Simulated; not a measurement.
An input:

```yaml
crystal:
  lattice:
    - [2.569259227, 0.0, 0.0]
    - [-1.2846296135, 2.2250437595, 0.0]
    - [0.0, 0.0, 8.3912006354]
  atoms:
    - { symbol: Cr, position: [0.0, 0.0, 0.0], spin: 1.5 }
    - { symbol: Cr, position: [0.0, 0.0, 0.5], spin: 1.5 }
    - { symbol: Cr, position: [0.3333333333, 0.6666666667, 0.25], spin: 1.5 }
    - { symbol: Cr, position: [0.6666666667, 0.3333333333, 0.75], spin: 1.5 }
hamiltonian:
  xc: blyp
  pseudopotentials:
    kind: paw
    paw:
      Cr: "pseudopotentials/Cr.paw"
basis:
  ecutwfc: 420
  fft_grid_basis: typed
kpoints:
  mp_grid: { grid: [14, 14, 4], shift: [0, 0, 0] }
magnetization:
  spin_polarized: true
scf:
  occupations: { method: fermi_dirac, width: 0.05 }
relax:
  max_steps: 60
  f_tol: 0.01
  cell: {}
output:
  write_density: true
  write_potential: true
  elf: true
  volumetric_format: npy
```

and its output:

```
Engine: dft, x86_64-unknown-linux-gnu
Pseudopotentials: kind: paw
Pseudopotential: Cr, paw, valence charge 14, recommended cutoff 420 eV (normal) 
Functional definition: BLYP
  parameter beta = 0.0042
  parameter a = 0.04918
  parameter b = 0.132
  parameter c = 0.2533
  parameter d = 0.349
  exchange = b88_x(beta = beta)
  correlation = lyp_c(a = a, b = b, c = c, d = d)
Crystal: 4 atoms, lattice volume = 47.970 Å³
Basis set: ecut = 420 eV, 959 PW (Γ), exchange–correlation on 36×36×120 points (8 copies of the dense FFT grid, shifted against one another)
Bands: 38, of which v1, the nominal top of the filled ones, is band 28 counted from 1 (27 counted from 0)
Symmetry: 24 space group operations
Space group: P63/mmc (ITA 194), of the structure as read, at distance tolerance 3.6e-5 Å
Magnetic group: BNS 194.263 (UNI 1493), of the structure as read, at distance tolerance 3.6e-5 Å
k-points: 72 of 784
Non-local potential: Cr, projectors of the file, l = 0: 3, l = 1: 2, l = 2: 3, l = 3: 1
PAW form: soft (Blöchl's): semilocal exchange-correlation on the pseudo side does not see the compensation charge
PAW frozen core: Cr, regenerated for the run's functional, and the local potential with it (the file was generated under x = pbe(κ = 0.804, μ = 0.2195149727645171), c = pbe(β = 0.06672455060314922))
PAW one-centre angular grid: Cr, 590 points (default); XC on 64 Gauss nodes
Initial density: superposition of atomic densities (chi_scale 0.1, normalization cell)
Starting moments: Σ|m| = 6 μB on 4 of 4 sites
Initial wavefunctions: pseudopotential atomic-orbital guess
Functional: x = b88, c = lyp
SCF iter   1: F=—  HF=-13543.486540 eV  |F-HF|=—  |Δ(HF+E_count)|=         —  Δρ=1.34e-1 (↑1.34e-1 ↓7.47e-2)  dr2=1.66e1  dr2_m=6.28e-1  M=4.029 μB ∫|m|=4.030 μB  β_m=0.30  ethr=3.10e-3  ⟨swp⟩=3.4  Hψ=16445  notcnv=0
Mixer restart at iter 1: flushing history
SCF iter   2: F=—  HF=-13538.143859 eV  |F-HF|=—  |Δ(HF+E_count)|=    5.34e0  Δρ=7.24e-2 (↑7.24e-2 ↓4.00e-2)  dr2=4.84e0  dr2_m=2.60e-1  M=3.964 μB ∫|m|=3.965 μB  β_m=0.45  ethr=3.10e-3  ⟨swp⟩=2.1  Hψ=10950  notcnv=0  defer=238
...
Spin contamination: 0.0000 ħ² per cell (⟨S²⟩ above its minimum at these occupations)
Per-site moments (μB) at R_I (Å): [(-3.279435257917832e-7, 1.0381678148243136), (-3.27943525769169e-7, 1.0381678148243136), (-9.502054315477883e-9, 1.0381678148243136), (-9.502054278591304e-9, 1.0381678148243136)]
Free energy (F): -13536.881285 eV
Harris-Foulkes:  -13536.881285 eV  (|F-HF|=0.00e0)
Internal energy: -13536.830011 eV  (E = F + TS)
E sigma→0 (E₀):  -13536.855648 eV
Entropy (-TS):   -0.051273 eV (-12.818 meV/atom)
Fermi energy:    18.373573 eV
--- Per-component energies (eV) ---
  E_band       = -614.426283
  E_kinetic    = 1373.305757
  E_local      = -4961.716631  (includes V_loc(G=0)·N_el)
  E_nonlocal   = 317.014730
  E_hartree    = 2158.220044
  E_xc         = -551.127970
  E_vxc        = -701.253447  (∫ρ·V_xc dr)
  E_paw        = -4817.780167  (= ΣΔE_a)
  E_vpaw       = -958.218061  (= ΣTr[D̂ρ^β])
  E_aug_tail   = 0.001483  (compensation charges beyond the density's cutoff)
  E_ewald      = -7054.806419
  E_core_change = 0.059161  (= ΣΔE_core)
  E_smearing   = -0.051273  (= −TS)
  E_closure    = -0.000000  (closes the sum)
  Σ components = -13536.881285   (vs F -13536.881285, Δ=0.00e0)
--- Forces (eV/Å), atoms counted from 1 ---
  atom   1  Cr     0.00000000     0.00000000     0.00000000
  atom   2  Cr     0.00000000     0.00000000    -0.00000000
  atom   3  Cr    -0.00000000     0.00000000     0.00000000
  atom   4  Cr    -0.00000000    -0.00000000     0.00000000
  max |Σ_I F_I| component: 9.25e-18 eV/Å
--- Stress (GPa, compression-positive) ---
       -0.002963       0.000000       0.000000
       -0.000000      -0.002963       0.000000
        0.000000       0.000000       0.005436
  P = ⅓ Tr σ = -0.0002 GPa (-0.002 kbar)
--- Band table (eV; the first three rows and the last of 144) ---
  k-point 0 ↑: bands = ["-53.0428", "-52.9980", "-52.9795", "-52.9342", "-24.7604", "-24.4645", "-24.4531", "-24.1490", "-23.9964", "-23.9964", "-23.9752", "-23.9752", "-23.9545", "-23.9545", "-23.9331", "-23.9331", "11.0691", "12.9615", "12.9649", "14.4425", "16.8230", "16.8384", "17.1856", "17.9411", "17.9411", "18.0237", "18.0237", "18.1592", "18.1592", "18.2582", "18.2582", "18.3645", "19.4814", "19.4814", "19.8804", "19.8804", "20.0752", "20.0752"]
  k-point 1 ↑: bands = ["-53.0388", "-53.0112", "-52.9662", "-52.9382", "-24.7377", "-24.5753", "-24.3411", "-24.1729", "-23.9943", "-23.9943", "-23.9803", "-23.9803", "-23.9494", "-23.9494", "-23.9353", "-23.9353", "11.2053", "12.2163", "13.6820", "14.3893", "16.8967", "16.9678", "17.1427", "17.9606", "17.9606", "18.0289", "18.0289", "18.0523", "18.1511", "18.1511", "18.2313", "18.2313", "19.5260", "19.5260", "19.7805", "19.7805", "20.1876", "20.1876"]
  k-point 2 ↑: bands = ["-53.0276", "-53.0276", "-52.9496", "-52.9496", "-24.6729", "-24.6729", "-24.2406", "-24.2406", "-23.9884", "-23.9884", "-23.9884", "-23.9884", "-23.9412", "-23.9412", "-23.9412", "-23.9412", "11.6016", "11.6016", "14.1723", "14.1723", "17.0302", "17.0302", "17.4264", "17.4264", "18.0055", "18.0055", "18.0055", "18.0055", "18.1754", "18.1754", "18.1754", "18.1754", "19.6390", "19.6390", "19.6390", "19.6390", "20.3523", "20.3523"]
  k-point 71 ↓: bands = ["-52.8396", "-52.8396", "-52.8199", "-52.8199", "-24.6039", "-24.6039", "-24.5628", "-24.5628", "-24.4699", "-24.4699", "-24.4252", "-24.4252", "-24.2825", "-24.2825", "-24.2517", "-24.2517", "15.7823", "15.7823", "16.1314", "16.1314", "16.3344", "16.3344", "16.5530", "16.5530", "17.3352", "17.3352", "17.4002", "17.4002", "18.5812", "18.5812", "19.2469", "19.2469", "20.2000", "20.2000", "20.4357", "20.4357", "25.3576", "25.3576"]
--- Relaxed structure (8 steps of the walk, 8 accepted, 2 SCFs on fresh bases) ---
  F+E_penalty+E_count = -13536.88128482 eV   max|allowed force component| = 9.252e-18 eV/Å   (the final SCF, on the basis selected at the relaxed cell)
  cell:  # Å, volume = 49.1939 Å³
    - [2.516770460180154, 3.5446752728263945e-34, 0.0]
    - [-1.258385230090077, 2.179587154010265, 0.0]
    - [0.0, 0.0, 8.967957616581604]
  atoms:
    - { symbol: Cr, position: [-3.96310485165734e-34, -1.7536798086593772e-34, 1.5540267992293449e-35] }
    - { symbol: Cr, position: [-2.417985784540391e-34, 2.1954808915607112e-34, 0.5] }
    - { symbol: Cr, position: [0.33333333333333326, 0.6666666666666666, 0.25] }
    - { symbol: Cr, position: [0.6666666666666667, 0.33333333333333326, 0.7500000000000001] }
```

Timing: the BLYP relaxation behind this (4 atoms in its input) took 1.9 min of wall time on 2 threads of Intel Xeon Platinum 8259CL (Skylake/Cascade Lake). The host was shared, and the program was a development build.
